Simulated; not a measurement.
Method: DFT PBE, scalar-relativistic, plane waves, PAW. All cells share a 420 eV cutoff and Γ-centred k meshes spaced at most about 0.3 Å⁻¹ (about 0.25 or finer for metals, 2π included). No spin polarisation.

Each guess is relaxed in cell and atoms at zero pressure, on a coarse mesh first where it starts far from rest and then on a converged one. The steps can't lower the symmetry of the start, but it can rise. Energies are static (0 K, no zero-point motion).

Two unrelaxed guesses for Sr2B3:

Guess 1.

Space group P-6m2 (No. 187). a = 4.204 Å, b = 4.204 Å, c = 5.162 Å, α = 90.00°, β = 90.00°, γ = 120.00°
```
atom  site  symmetry       x       y       z
  Sr    1f      -6m2  0.6667  0.3333  0.5000
  Sr    1c      -6m2  0.3333  0.6667  0.0000
   B    2g       3m. 0.0000  0.0000  0.7454
   B    1e      -6m2  0.6667  0.3333  0.0000
```

Guess 2.

Space group I4/mmm (No. 139). a = 5.768 Å, b = 5.768 Å, c = 5.821 Å, α = 90.00°, β = 90.00°, γ = 90.00°
| atom | site | symmetry | x | y | z |
| --- | --- | --- | --- | --- | --- |
| Sr | 4d | -4m2 | 0.0000 | 0.5000 | 0.2500 |
| B | 4e | 4mm | 0.0000 | 0.0000 | 0.2915 |
| B | 2b | 4/mmm | 0.0000 | 0.0000 | 0.5000 |

Question: Which guess leads to the lower structure, and by how much?

Answer: Guess 2 ends lower, by 0.45 eV/atom. Guess 1: P-6m2 at 15.8 Å³/atom → P-6m2 at 21.6 Å³/atom; Guess 2: I4/mmm at 19.4 Å³/atom → I4/mmm at 26.2 Å³/atom. Counting B atoms around Sr (those within 1.25 times the shortest such distance or 1.15 times the sum of covalent radii; a plus sign parts nearer from farther groups; a slash parts the counts of unlike sites), the end of guess 1 has Sr 2+6/9 and the end of guess 2 has Sr 4+4. The end of guess 1 holds B–B pairs (shortest 1.63 Å); the end of guess 2 holds B–B units of three or more atoms (shortest 1.57 Å). End of guess 1. Conventional cell: a = 4.601 Å, c = 5.892 Å. Sr on its first site is surrounded by 2 B at 2.95 Å and 6 B at 3.41 Å; around Sr on its second site lie 9 B at 2.66–2.78 Å; B on a site of symmetry 3m is surrounded by 1 B at 1.63 Å, 3 Sr at 2.78 Å, 3 B at 2.78 Å and 3 Sr at 3.41 Å; 1 more site not described. End of guess 2. Conventional cell: a = 5.489 Å, c = 8.693 Å. Sr has 4 B at 2.81 Å and 4 B at 3.50 Å; around B on a site of symmetry 4mm lie 1 B at 1.57 Å and 4 Sr at 2.81 Å; around B on a site of symmetry 4/mmm lie 2 B at 1.57 Å.

Ends held by symmetry can be saddle points. Neither end is the lowest form computed: that has space group P-4m2 (No. 115) and lies 256 meV/atom below the better end. Even the lowest of the cells shown lies +0.52 eV/atom against the elements. Some candidate types were left out of the draw beforehand, so a known form may be missing.
